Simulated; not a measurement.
# Structure search for HfTi4Si

Method: DFT PBE, scalar-relativistic, plane waves, PAW. All cells share a 420 eV cutoff and Γ-centred k meshes spaced at most about 0.3 Å⁻¹ (about 0.25 or finer for metals, 2π included). No spin polarisation.

Energies over the elements count from the elements' standard structures at the same level, with no fitted energy shifts.

All energies are static (0 K, no zero-point motion). Larger cells and other orderings weren't all tried, so the list isn't exhaustive. These runs have no spin–orbit coupling, which can matter for Hf.

Invented guesses were relaxed alike, and ends that match in structure were merged. ΔE counts from the first row. Coordination counts Hf or Ti atoms around Si (for each partner element, those within 1.25 times its shortest distance or 1.15 times the sum of covalent radii, where it is the nearest in units of that sum or under 1.3). The ends were matched against large subsets of the Crystallography Open Database and the Materials Project, so a missing match doesn't prove that a structure is unreported.

```
#         reached from  type and space group  atoms  Å³/atom  coordination  ΔE (meV/atom)  gap on mesh (eV)  in databases
1  VCrB4 type (P6/mmm)      P6/mmm (No. 191)      6     16.8         Si 14              0              0.00      no match
2  CeYFe4 type (F-43m)       F-43m (No. 216)      6     17.6         Si 16            338              0.00      no match
3          random cell      P4/mmm (No. 123)      6     19.4          Si 8            661              0.00      no match
```

The lowest: Space group P6/mmm (No. 191), hexagonal, a = 4.553 Å, c = 5.617 Å. Around Hf lie 2 Si at 2.81 Å and 12 Ti at 3.00 Å; Ti is surrounded by 4 Ti at 2.63–2.71 Å, 1 Ti at 2.90 Å, 3 Si at 2.96 Å and 3 Hf at 3.00 Å; Si has 2 Hf at 2.81 Å and 12 Ti at 2.96 Å. Its energy over the elements is −0.17 eV/atom. Whether it is stable depends on the other phases of the system, which aren't compared here. An observed structure of this formula, if there is one, may be missing.

```
CELL_PARAMETERS angstrom
4.55326 0.00000 0.00000
-2.27663 3.94324 0.00000
0.00000 0.00000 5.61724
ATOMIC_POSITIONS crystal
Hf 0.00000 0.00000 0.00000
Ti 0.33333 0.66667 0.74162
Ti 0.33333 0.66667 0.25838
Ti 0.66667 0.33333 0.74162
Ti 0.66667 0.33333 0.25838
Si 0.00000 0.00000 0.50000
```

The second: Space group F-43m (No. 216), cubic, a = 7.501 Å. Hf has 12 Ti at 3.10 Å and 4 Si at 3.25 Å; Ti has 6 Ti at 2.59–2.71 Å, 3 Hf at 3.10 Å and 3 Si at 3.12 Å; Si is surrounded by 12 Ti at 3.12 Å and 4 Hf at 3.25 Å. Counting Hf or Ti atoms around Si, the first has Si 14 and the second has Si 16. Cells relaxed within their symmetry can be saddle points.

```cif
data_structure
_symmetry_space_group_name_H-M 'F-43m'
_symmetry_Int_Tables_number 216
_cell_length_a 7.5010
_cell_length_b 7.5010
_cell_length_c 7.5010
_cell_angle_alpha 90.000
_cell_angle_beta 90.000
_cell_angle_gamma 90.000
_cell_volume 422.04
loop_
_atom_site_label
_atom_site_type_symbol
_atom_site_symmetry_multiplicity
_atom_site_Wyckoff_symbol
_atom_site_fract_x
_atom_site_fract_y
_atom_site_fract_z
_atom_site_occupancy
Hf1 Hf 4 d 0.25000 0.25000 0.75000 1
Ti1 Ti 16 e 0.87789 0.37789 0.87789 1
Si1 Si 4 a 0.00000 0.00000 0.00000 1
```

Some types were kept out of the candidates beforehand, so the set may lack a known form.
